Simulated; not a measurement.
**InP3: from a guess to a relaxed structure**

Theory: DFT PBE, scalar-relativistic, plane waves, PAW. Cutoff 420 eV, Gaussian smearing, Γ-centred meshes. Cell and atoms relax first on a coarse mesh and then on a finer one. In between, the cell is made exact in the group found at 0.06 Å. In metals the finer mesh still leaves noise of several meV/atom or more. The steps can't lower the symmetry of their start. No spin polarisation.

A trial structure of InP3 was built thus: random cell by space group and Wyckoff sites (Im-3m, No. 229). The dimensions are guesses.

```yaml
crystal:
  lattice:
    - [-2.71694, 2.71694, 2.71694]
    - [2.71694, -2.71694, 2.71694]
    - [2.71694, 2.71694, -2.71694]
  atoms:
    - { symbol: In, position: [0.00000, 0.00000, 0.00000] }
    - { symbol: P, position: [0.00000, 0.50000, 0.50000] }
    - { symbol: P, position: [0.50000, 0.00000, 0.50000] }
    - { symbol: P, position: [0.50000, 0.50000, 0.00000] }
```

The zero of energy is the elements' standard structures at the same level; no fitted shifts are applied. The references include black phosphorus.

Question: Where does the relaxation end?

Answer: The symmetry stays Im-3m (No. 229). The volume per atom shrinks by 8.0 %, from 20.1 to 18.5 Å³. The shortest distance goes from 2.72 Å (In–P and P–P) to 2.64 Å (In–P and P–P). Conventional cell: a = 5.285 Å. In is surrounded by 6 P at 2.64 Å; P has 2 In at 2.64 Å and 4 P at 2.64 Å.

```cif
data_structure
_symmetry_space_group_name_H-M 'Im-3m'
_symmetry_Int_Tables_number 229
_cell_length_a 5.2853
_cell_length_b 5.2853
_cell_length_c 5.2853
_cell_angle_alpha 90.000
_cell_angle_beta 90.000
_cell_angle_gamma 90.000
_cell_volume 147.64
loop_
_atom_site_label
_atom_site_type_symbol
_atom_site_symmetry_multiplicity
_atom_site_Wyckoff_symbol
_atom_site_fract_x
_atom_site_fract_y
_atom_site_fract_z
_atom_site_occupancy
In1 In 2 a 0.00000 0.00000 0.00000 1
P1 P 6 b 0.50000 0.00000 0.00000 1
```

Question: How does it come out in energy, and is it a metal?

Answer:

* Formation energy: +0.21 eV/atom
* Gap on the 12×12×12 mesh of the 4-atom cell: 0 eV (a metal)

It can't be a ground state, since the elements alone are lower.

The last run used Gaussian smearing of 0.10 eV. The reference form of P is held partly by dispersion forces, which this level lacks. A structure relaxed within its symmetry needn't be a true minimum. In all, the 4 runs took 31 s on 1 thread of Arm Neoverse V1 (shared host).
